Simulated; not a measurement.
Calculated ¹⁴N nuclear quadrupole resonance for TaNO under strain

Cell: a COD entry, relaxed with PBE at fixed cell and then changed (z compressed by 3 %, ions relaxed).

```
Ta N O
1.0
     6.49310   -1.94545    0.00000
     6.49310    1.94545    0.00000
    -2.01263    0.00000    6.22467
Ta N O
4 4 4
Direct
  0.60189 0.60189 0.20054
  0.39811 0.39811 0.79946
  0.30804 0.30804 0.19372
  0.69196 0.69196 0.80628
  0.76064 0.76064 0.15212
  0.23936 0.23936 0.84788
  0.44565 0.44565 0.14322
  0.55435 0.55435 0.85678
  0.13315 0.13315 0.20586
  0.86685 0.86685 0.79414
  0.35781 0.35781 0.49559
  0.64219 0.64219 0.50441
```

Atom numbers follow the list; atoms alike are taken as one site, whose name carries the number of the first.

Computed with an electronic-structure code: DFT, PBE, plane waves and PAW, scalar-relativistic, 420 eV cutoff, Γ-centred 8×8×5 k-points, Fermi–Dirac smearing 0.02 eV.

¹⁴N: I = 1, Q = 20.44 mb (year-2017 value). Static lattice, zero field.

(1) Predict the zero-field ¹⁴N lines of each site.

Results:

(1) For I = 1 the lines are ν± = (3/4)|C_Q|(1 ± η/3) and ν₀ = |C_Q|η/2.

| site | atoms | V_zz (10²¹ V/m²) | C_Q (MHz) | η | line frequencies (MHz) |
| --- | --- | --- | --- | --- | --- |
| N5 | 5, 6 | -0.60 | -0.297 | 0.03 | 0.00457, 0.221, 0.225 |
| N7 | 7, 8 | 1.88 | 0.930 | 0.81 | 0.378, 0.509, 0.886 |

Without spin–orbit coupling the gradients at and beside Ta can be off by some per cent, at some sites by more. At this changed cell the PBE pressure is 11 GPa.

The relaxation (8 steps) took 55 s of wall time (3.4 min of CPU time) and 1.1 GiB at its peak, on 4 threads of Intel Xeon 6975P-C (Granite Rapids) (x86_64; 16 cores open to the job, memory cap 8.0 GiB, no GPU), a shared host with a load of 0.6 a core.
